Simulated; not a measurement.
Computed with an electronic-structure code, DFT PBE, scalar-relativistic, plane waves, PAW. Cutoff 420 eV, Γ-centred meshes of about 0.25 Å⁻¹ or finer for metals and 0.3 Å⁻¹ for insulators (2π included), Gaussian smearing. No spin polarisation.

A search over trial structures of Sn₃C₂ gave this relaxed cell.

```yaml
crystal:
  lattice:
    - [8.07582, 0.00000, 0.00000]
    - [0.00000, 8.07582, 0.00000]
    - [0.00000, 0.00000, 3.37924]
  atoms:
    - { symbol: Sn, position: [0.80822, 0.30822, 0.50000] }
    - { symbol: Sn, position: [0.69178, 0.80822, 0.50000] }
    - { symbol: Sn, position: [0.19179, 0.69178, 0.50000] }
    - { symbol: Sn, position: [0.30822, 0.19179, 0.50000] }
    - { symbol: Sn, position: [0.50000, 0.50000, 0.00000] }
    - { symbol: Sn, position: [0.00000, 0.00000, 0.00000] }
    - { symbol: C, position: [0.94358, 0.44357, 0.00000] }
    - { symbol: C, position: [0.55642, 0.94358, 0.00000] }
    - { symbol: C, position: [0.05643, 0.55642, 0.00000] }
    - { symbol: C, position: [0.44357, 0.05643, 0.00000] }
```

Wave vectors count in units of this cell's reciprocal vectors.

Question: Is this structure dynamically stable, and if not, what does it turn into?

Answer: No. The phonons on a 1×1×2 q mesh of the computed 10-atom cell go imaginary, to 80i cm⁻¹ at q = (0.00, 0.00, 0.00). (Phonon run: 4×4×10 k mesh, Gaussian smearing of 0.10 eV.) With atoms moved at random and symmetry off, it falls by 60 meV/atom into P4/mbm (No. 127). Conventional cell: a = 8.334 Å, c = 3.387 Å. Around Sn on a site of symmetry m2m lie 2 C at 2.26 Å and 2 Sn at 3.06 Å; Sn on a site of symmetry 4/m has 4 Sn at 3.06 Å and 2 Sn at 3.39 Å; C is surrounded by 1 C at 1.29 Å and 2 Sn at 2.26 Å.

```
Sn C
1.0
     8.33372    0.00000    0.00000
     0.00000    8.33372    0.00000
     0.00000    0.00000    3.38742
Sn C
6 4
Direct
  0.81869 0.31869 0.50000
  0.68131 0.81869 0.50000
  0.18131 0.68131 0.50000
  0.31869 0.18131 0.50000
  0.50000 0.50000 0.50000
  0.00000 0.00000 0.50000
  0.94518 0.44518 0.00000
  0.55482 0.94518 0.00000
  0.05482 0.55482 0.00000
  0.44518 0.05482 0.00000
```

Phonons of metals hang on the k mesh and the smearing.

Wall times, where recorded: PBE cell relaxation (2 runs, 10 atoms), 74 s to 7.5 min each on one thread; PBE phonon run, 8.4 min on 3 threads. They ran on Arm Neoverse V2. Launch command of the longest: `dft run input.yaml --threads 3 --pin off --max-ram 7680MiB --backend cpu --events-out ev --progress --plain --runs-dir out`. The times give a sense of scale, and aren't a controlled comparison. The hosts were shared, so the times are rough. The program was a development build.
